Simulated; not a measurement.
# BeZn₂O₃ (Cmc2_1) at 2 levels of theory

One geometry, relaxed with PBE; plane waves with PAW potentials, scalar-relativistic. No spin polarisation. Gaps are the least over mesh and band path; pressure is positive in compression.

```cif
data_structure
_symmetry_space_group_name_H-M 'Cmc2_1'
_symmetry_Int_Tables_number 36
_cell_length_a 9.2863
_cell_length_b 5.3535
_cell_length_c 4.9238
_cell_angle_alpha 90.000
_cell_angle_beta 90.000
_cell_angle_gamma 90.000
_cell_volume 244.78
loop_
_atom_site_label
_atom_site_type_symbol
_atom_site_symmetry_multiplicity
_atom_site_Wyckoff_symbol
_atom_site_fract_x
_atom_site_fract_y
_atom_site_fract_z
_atom_site_occupancy
Be1 Be 4 a 0.00000 0.15543 0.49832 1
Zn1 Zn 8 b 0.65972 0.17551 0.50017 1
O1 O 8 b 0.64640 0.81276 0.59267 1
O2 O 4 a 0.00000 0.87904 0.65679 1
```

```tsv
level	cutoff (eV)	k mesh	gap (eV)	pressure (GPa)
PBE	420	6×6×6	2.07	0.0
```

Q: What comes out on the same cell with r2SCAN?

A:
| level | cutoff (eV) | k mesh | gap (eV) | pressure (GPa) |
| --- | --- | --- | --- | --- |
| r2SCAN | 500 | 6×6×6 | 2.55 | -5.9 |

It was reached by relaxing an invented guess, and it needn't be the stable form of this composition.

Wall times with 12 atoms in the input, where recorded: PBE cell relaxation (2 runs), 38 s to 2.4 min each; PBE single point, 4.4 min; r2SCAN single point, 7.2 min. They ran on one thread of Arm Neoverse V2. Each time covers all that its run computed. The hosts were shared, so the times are rough. The program was a development build.
